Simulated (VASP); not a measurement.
Write the native input for VASP 6.6.1 that does the following.

| Item | Value |
| --- | --- |
| Task | relaxation of cell and atoms |
| Functional | PBE |
| Potentials or basis | VASP PAW PBE potentials, release 64 (Mg, F) |
| Cutoff | 600 eV |
| k mesh | 14 × 14 × 14 |
| Occupations | fermi-dirac, width 0.05 eV |
| Spin | no spin polarisation |
| Dipole correction | no |
| Further INCAR settings | ALGO = Normal; EDIFF = 1e-07; IBRION = 2; EDIFFG = -0.005; NSW = 100; ISIF = 3 |

The structure of MgF2 lies in POSCAR:

```
MgF2
1.0
    0.0000000000      2.5553258337      2.5553258337
    2.5553258337      0.0000000000      2.5553258337
    2.5553258337      2.5553258337      0.0000000000
Mg F
1 2
Direct
    0.0000000000      0.0000000000      0.0000000000
    0.2500000000      0.2500000000      0.2500000000
    0.7500000000      0.7500000000      0.7500000000
```

The cell comes from a database or a generator and needn't be the stable form of this composition.

The cell isn't the ideal one: cell and atoms relaxed from a first guess.

One way to write it, as run:

INCAR

```
ALGO = Normal
EDIFF = 1E-7
EDIFFG = -0.005
ENCUT = 600
GGA = PE
IBRION = 2
ISIF = 3
ISMEAR = -1
LASPH = T
LCHARG = F
LREAL = F
LWAVE = F
NELM = 100
NSW = 100
PREC = Accurate
SIGMA = 0.05
```

KPOINTS

```
k-points
0
Gamma
  14 14 14
```

Potentials or basis: VASP PAW PBE potentials, release 64 (Mg, F).

Run with:

```console
$ cat potpaw_PBE.64/Mg/POTCAR potpaw_PBE.64/F/POTCAR > POTCAR
$ mpirun -np 1 vasp_std > vasp.out
```

It gave:

- Relaxed volume: 10.29 Å³/atom
- Relaxed cell: a = 3.522 Å, b = 3.522 Å, c = 3.522 Å, α = 60.00°, β = 60.00°, γ = 60.00°
- Space group after relaxing (to 0.05 Å): Fm-3m (No. 225)
- Energy gained by relaxing: 19.5 meV/atom
- Ionic steps: 3
- Pressure after relaxing: 0.0 GPa
- Band gap on the k mesh: 6.22 eV, indirect (least direct gap 6.87 eV)

Run time: 47 s on 1 thread of Intel(R) Xeon(R) 6975P-C (Granite Rapids) (shared host), peak memory 0.21 GiB.
